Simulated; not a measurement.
**TiSb in the NiAs-type structure**

The computed numbers are results of PBEsol, scalar-relativistic (no spin polarisation) in a plane-wave PAW code at 420 eV, Γ-centred 10×10×6 mesh, 0.05 eV Gaussian smearing. The datasets are the program's generated set soft_2.

```
Ti Sb
1.0
     3.97930    0.00000    0.00000
    -1.98965    3.44618    0.00000
     0.00000    0.00000    6.20980
Ti Sb
2 2
Direct
  0.00000 0.00000 0.00000
  0.00000 0.00000 0.50000
  0.33333 0.66667 0.25000
  0.66667 0.33333 0.75000
```

The start was a prototype's sites filled with these elements; the Crystallography Open Database holds the compound in this structure.

The run above is the reference. The same cell was run again with other input settings; several of them aren't fit for production, so the rows show the settings' effect and aren't properties of the material.

```tsv
keys changed	outcome	ΔE (meV/atom)	P (GPa)	gap on the mesh (eV)	cell moment (μB)	largest force component (eV/Å)	SCF iterations	rough core-seconds	new warnings
none (reference)	converged	0.0	0.0	metal	–	0.000	–	–	–
basis.ecutwfc: 420 → "36.7 Ry"; accuracy: "high"	converged	-1.0	0.0	metal	–	0.000	10	30	–
basis.ecutwfc: 420 → "250 eV"	converged	1111.7	2.4	metal	–	0.000	7	11	cutoff below recommended
hamiltonian.hubbard: {"sites": [{"species": "Ti", "l": "d", "u_eff": 4.0}], "double_counting": "amf"}; basis.ecutrho_ratio: 4 → 8; scf.lower_state_search: "light"	converged	–	1.4	metal	–	0.000	9	26	filled band counts differ across k points
hamiltonian.xc: "pbesol" → "rpbe"; scf.eigensolver.kind: "davidson"; basis.precision: "f64"; scf.initial_density.chi_scale: 0.1	converged	–	6.4	metal	–	0.000	10	29	–
scf.n_extra_bands: 4	converged	0.0	0.0	metal	–	0.000	7	17	–
scf.initial_density.chi_scale: 0.1; scf.convergence.dr2_threshold: 1e-06	converged	0.0	0.0	metal	–	0.000	8	25	force scf threshold loose; stress scf threshold loose
```

These changes also left energy (to 0.1 meV/atom), pressure, gap, moment and forces as in the reference: scf.lower_state_search: "light"; scf.mixing.algorithm: "anderson"; scf.mixing.beta: 0.2; scf.mixing.ndim: 8 | scf.n_extra_bands: 1.

ΔE is the energy with the smearing extrapolated to zero. It is left out where the change alters the Hamiltonian or the spin treatment. The varied runs start from atomic densities (corrected by the program's trained start where that serves), with the default search for lower states unless a row changes it.

(1) What happens with these changes: basis.ecutwfc: 420 → "51.4 Ry"?

Answer:

(1) outcome converged, ΔE (meV/atom) -1.4, P (GPa) 0.0, gap on the mesh (eV) metal, largest force component (eV/Å) 0.000, SCF iterations 7, rough core-seconds 50.

Of the reference: No spin–orbit coupling, a notable omission for heavy elements. The relaxed cell is 7 % smaller in volume than the cell of this structure in the Crystallography Open Database (22.91 Å³/atom, 2003).
